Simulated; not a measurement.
This guess for La3YO6 is about to be relaxed.

```yaml
crystal:
  lattice:
    - [3.98796, 0.00000, 0.00000]
    - [0.00000, 6.21025, 0.00000]
    - [0.00000, 0.00000, 6.90734]
  atoms:
    - { symbol: La, position: [0.00000, 0.75000, 0.66667] }
    - { symbol: La, position: [0.50000, 0.75000, 0.16667] }
    - { symbol: La, position: [0.00000, 0.25000, 0.33333] }
    - { symbol: Y, position: [0.50000, 0.25000, 0.83333] }
    - { symbol: O, position: [0.87500, 0.00000, 0.87500] }
    - { symbol: O, position: [0.37500, 0.00000, 0.37500] }
    - { symbol: O, position: [0.25000, 0.00000, 0.00000] }
    - { symbol: O, position: [0.75000, 0.00000, 0.50000] }
    - { symbol: O, position: [0.37500, 0.00000, 0.62500] }
    - { symbol: O, position: [0.87500, 0.00000, 0.12500] }
```

Computed with DFT PBE, scalar-relativistic, plane waves, PAW. Cutoff 420 eV, Gaussian smearing, Γ-centred meshes. Cell and atoms relax first on a coarse mesh and then on a converged one. In between, the cell is made exact in the group found at 0.06 Å. The steps can't lower the symmetry of their start. No spin polarisation.

A guess keeps its type if space group and coordination stay and the shape of the cell changes little (axis ratios within about 15 %, angles within 6°); the volume may change.

Question: Will the relaxed cell still be of the starting type?

Answer: It doesn't keep its type. The symmetry stays P1 (No. 1). The volume per atom grows by 6.8 %, from 17.1 to 18.3 Å³. The shortest distance goes from 1.73 Å (O–O) to 2.22 Å (Y–O). Counting neighbours within 15 % of an atom's shortest distance, the start has La 3, O 2, Y 3 and the end La 5/6, O 3/4, Y 6. In detail, at the end La on its first site is surrounded by 5 O at 2.36–2.54 Å, 1 O at 2.72 Å, 1 O at 3.21 Å, 4 Y at 3.42–3.79 Å and 2 La at 3.69 Å; Y is surrounded by 5 O at 2.22–2.31 Å, 1 O at 2.52 Å and 6 La at 3.42–3.79 Å; O on its first site is surrounded by 2 Y at 2.27–2.31 Å, 1 La at 2.41 Å, 1 La at 2.72 Å and 1 O at 2.80 Å; 7 more sites not described.

```cif
data_structure
_symmetry_space_group_name_H-M 'P 1'
_symmetry_Int_Tables_number 1
_cell_length_a 4.3627
_cell_length_b 4.5208
_cell_length_c 9.4660
_cell_angle_alpha 82.875
_cell_angle_beta 80.533
_cell_angle_gamma 88.647
_cell_volume 182.73
loop_
_atom_site_label
_atom_site_type_symbol
_atom_site_fract_x
_atom_site_fract_y
_atom_site_fract_z
_atom_site_occupancy
La1 La 0.23863 0.87527 0.61421 1
La2 La 0.44585 0.70711 0.08648 1
La3 La 0.84341 0.12366 0.30393 1
Y1 Y 0.65640 0.28271 0.79735 1
O1 O 0.58881 0.77184 0.82740 1
O2 O 0.32932 0.94971 0.35922 1
O3 O 0.56268 0.21520 0.03680 1
O4 O 0.75239 0.09439 0.55450 1
O5 O 0.17719 0.33551 0.72489 1
O6 O 0.90532 0.64461 0.19521 1
```

The last run used a 6×6×4 mesh (in the run's order of axes) for its 10-atom cell and Gaussian smearing of 0.02 eV. A later test with randomly moved atoms came back to the same energy, though modes that don't fit the test's cell weren't probed.

In counts of neighbours, a slash parts the counts of unlike sites.

Wall-clock times with 10 atoms in the input, where recorded: PBE single point, 18 s; PBE cell relaxation (2 runs), 5.8 to 16 min each. They ran on 4 threads of Intel Xeon at 2.5 GHz (Skylake/Cascade Lake). Launch command: `dft run input.yaml --threads 4 --pin off --max-ram 8192MiB --backend cpu --events-out ev --progress --plain --runs-dir out`. Each time covers all that its run computed. The hosts were shared, and the program was a development build.
